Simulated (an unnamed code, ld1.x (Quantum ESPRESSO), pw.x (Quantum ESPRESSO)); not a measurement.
**From atom to crystal: TM potential for niobium**

- Element: Nb
- Generator: ld1.x (Quantum ESPRESSO) 7.5
- Type: norm-conserving Troullier–Martins (Kleinman–Bylander form)
- Functional: PBE
- Relativity: scalar-relativistic
- Frozen core: [Kr]
- Valence charge: 5
- Reference configuration: 4d4 5s1 5p0
- Partial waves: 5s (bound): rc 2.86 bohr; 5p (bound, empty): rc 4.20 bohr; 4d (bound): rc 2.25 bohr
- Local potential: all-electron potential smoothed inside 3.65 bohr (lloc = -1)
- Core correction: a·sin(br)/r model core, default radius (core density twice the valence density)

Atomic tests: cutoffs needed: 30 Ry and 35 Ry (the cutoffs (Ry, on a coarse ladder) from which the occupation-weighted sum of valence levels, in a spherical-Bessel basis at the reference potential, stays within 10 and 1 mRy of its value at 400 Ry); ghost test: no extra level below or beside the all-electron valence levels (s, p, d, f tested) (spherical-Bessel basis up to 400 Ry, 20 bohr box); configuration tests: 1 of 7 tests not solved or not reliable.

Crystal test: diamond Nb in pw.x 7.5, no spin, 8³ k-points, Fermi–Dirac smearing 0.01 Ry, cutoffs 50/200 Ry. The lattice is a test structure that the element need not adopt, and mesh and smearing are coarse.

pw.x input:

```
&control
  calculation='scf', prefix='x', pseudo_dir='./', outdir='./tmp', tstress=.true., disk_io='none'
/
&system
  ibrav=0, nat=2, ntyp=1, ecutwfc=50, ecutrho=200, nbnd=12,
  occupations='smearing', smearing='fd', degauss=0.01
/
&electrons
  conv_thr=1e-09, mixing_beta=0.4, electron_maxstep=70
/
ATOMIC_SPECIES
Nb 1.0 Nb.UPF
CELL_PARAMETERS angstrom
  0.00000000 2.96021547 2.96021547
  2.96021547 0.00000000 2.96021547
  2.96021547 2.96021547 0.00000000
ATOMIC_POSITIONS crystal
Nb 0.0000 0.0000 0.0000
Nb 0.2500 0.2500 0.2500
K_POINTS automatic
8 8 8 0 0 0
```

```bash
pw.x < Nb.scf.in > Nb.scf.out
```

How does the run end?

It converges; the pressure is 2.09 GPa against 0.06 GPa from all-electron LAPW. The largest radius (4.20 bohr) exceeds half the bond length (2.42 bohr), so the spheres overlap, which is one possible source of error among others. This is a poor potential for the solid. Atomic configuration tests: 1 of 7 tests not solved or not reliable. The log shows:

```
     number of k points=    29  Fermi-Dirac smearing, width (Ry)=  0.0100
     iteration #  1     ecut=    50.00 Ry     beta= 0.40
     total energy              =     -34.50361904 Ry
     estimated scf accuracy    <       0.03370568 Ry
     iteration #  2     ecut=    50.00 Ry     beta= 0.40
     total energy              =     -34.50495539 Ry
     estimated scf accuracy    <       0.00652378 Ry
     iteration #  3     ecut=    50.00 Ry     beta= 0.40
     total energy              =     -34.50503136 Ry
     estimated scf accuracy    <       0.00101200 Ry
     iteration #  4     ecut=    50.00 Ry     beta= 0.40
     total energy              =     -34.50510202 Ry
     estimated scf accuracy    <       0.00000626 Ry
     iteration #  5     ecut=    50.00 Ry     beta= 0.40
     total energy              =     -34.50510850 Ry
     estimated scf accuracy    <       0.00000025 Ry
     iteration #  6     ecut=    50.00 Ry     beta= 0.40
     total energy              =     -34.50510790 Ry
     estimated scf accuracy    <       0.00000140 Ry
     iteration #  7     ecut=    50.00 Ry     beta= 0.40
     total energy              =     -34.50510824 Ry
     estimated scf accuracy    <       0.00000005 Ry
     iteration #  8     ecut=    50.00 Ry     beta= 0.40
     total energy              =     -34.50510824 Ry
     estimated scf accuracy    <          2.2E-09 Ry
     iteration #  9     ecut=    50.00 Ry     beta= 0.40
     the Fermi energy is     6.6415 ev
!    total energy              =     -34.50510825 Ry
     estimated scf accuracy    <          2.1E-10 Ry
     smearing contrib. (-TS)   =      -0.01656835 Ry
     The total energy is F=E-TS. E is the sum of the following terms:
     one-electron contribution =       9.97189826 Ry
     hartree contribution      =       1.92407161 Ry
     xc contribution           =     -22.31049559 Ry
     ewald contribution        =     -24.07401418 Ry
     convergence has been achieved in   9 iterations
          total   stress  (Ry/bohr**3)                   (kbar)     P=       20.86
     Message from routine punch:
     Nothing written, as per user request (disk_io='none')
```

Run time: one of the runs behind this took 1.2 s on one thread of Arm Neoverse V2. The machine was shared with other jobs.
